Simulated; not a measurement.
These are results of an electronic-structure code, DFT PBE, scalar-relativistic, plane waves, PAW, not measurements. All cells share a 420 eV cutoff and Γ-centred k meshes spaced at most about 0.3 Å⁻¹ (about 0.25 or finer for metals, 2π included). Collinear spin in cells that started with moments and kept them past the coarse steps, no spin elsewhere.

These are static total energies at zero pressure. All come from trial cells, and lower structures may exist.

Question: Which of these relaxed structures of NbSn2S3 is the lowest in energy?
A.

```
Nb Sn S
1.0
     7.09398    0.00000    0.00000
    -3.54699    6.14356    0.00000
     0.00000    0.00000    3.52651
Nb Sn S
1 2 3
Direct
  0.00000 0.00000 0.00000
  0.33333 0.66667 0.00000
  0.66667 0.33333 0.00000
  0.50000 0.00000 0.50000
  0.00000 0.50000 0.50000
  0.50000 0.50000 0.50000
```

B.

```
Nb Sn S
1.0
     9.11146    0.00000    0.00000
    -4.55573    7.89076    0.00000
     0.00000    0.00000    2.73262
Nb Sn S
1 2 3
Direct
  0.00000 0.00000 0.50000
  0.33333 0.66667 0.00000
  0.66667 0.33333 0.00000
  0.50000 0.00000 0.00000
  0.00000 0.50000 0.00000
  0.50000 0.50000 0.00000
```

C.

```
Nb Sn S
1.0
     4.86582    0.00000    0.00000
    -2.43291    4.21393    0.00000
     0.00000    0.00000    7.26084
Nb Sn S
1 2 3
Cartesian
  0.0000 0.0000 3.6304
  2.4329 1.4046 2.6325
  0.0000 2.8093 4.6284
  2.4329 0.0000 0.0000
  -1.2165 2.1070 0.0000
  1.2165 2.1070 0.0000
```

D.

```
Nb Sn S
1.0
     5.22015    0.00000    0.00000
    -2.61007    4.52078    0.00000
     0.00000    0.00000    9.01583
Nb Sn S
1 2 3
Direct
  0.00000 0.00000 0.50000
  0.33333 0.66667 0.50000
  0.66667 0.33333 0.50000
  0.00000 0.00000 0.00000
  0.00000 0.00000 0.24322
  0.00000 0.00000 0.75678
```

Answer: D. It has space group P6/mmm (No. 191); the next, A, with space group P6/mmm (No. 191), lies 0.39 eV/atom higher. Largest moments: D no spin, A 2.9 μB, C 1.6 μB, B 1.3 μB. Counting S atoms around Nb and Sn (those within 1.25 times the shortest such distance or 1.15 times the sum of covalent radii, 1.27 where that leaves under three; the shortest distance is added where it exceeds 1.18 times the sum of covalent radii), the lowest has Nb 2, Sn 6 from 3.8 Å and the next has Nb 12 from 4.0 Å, Sn 6. The lowest holds S–S units of three or more atoms (shortest 2.19 Å); in the next the shortest S–S distance is 3.53 Å. Even the lowest lies +0.23 eV/atom against the elements.

In P6/mmm at 35.5 Å³/atom an odd number of electrons in the primitive cell allows no gap without spin; a larger cell or a magnetic state could open one. The magnetic state reached may not be the lowest. Cells relaxed within their symmetry can be saddle points. Some types were kept out of the candidates beforehand, so the set may lack a known form.

Run times: 4 of the runs behind this (PBE cell relaxation; inputs of 6 atoms) needed 2.7 to 23 min of wall time each, on one thread of AMD EPYC (Zen 3). Launch command: `dft run input.yaml --threads 1 --pin off --max-ram 2560MiB --backend cpu --events-out ev --progress --plain --runs-dir out`. The hosts were shared, and the program was a development build.
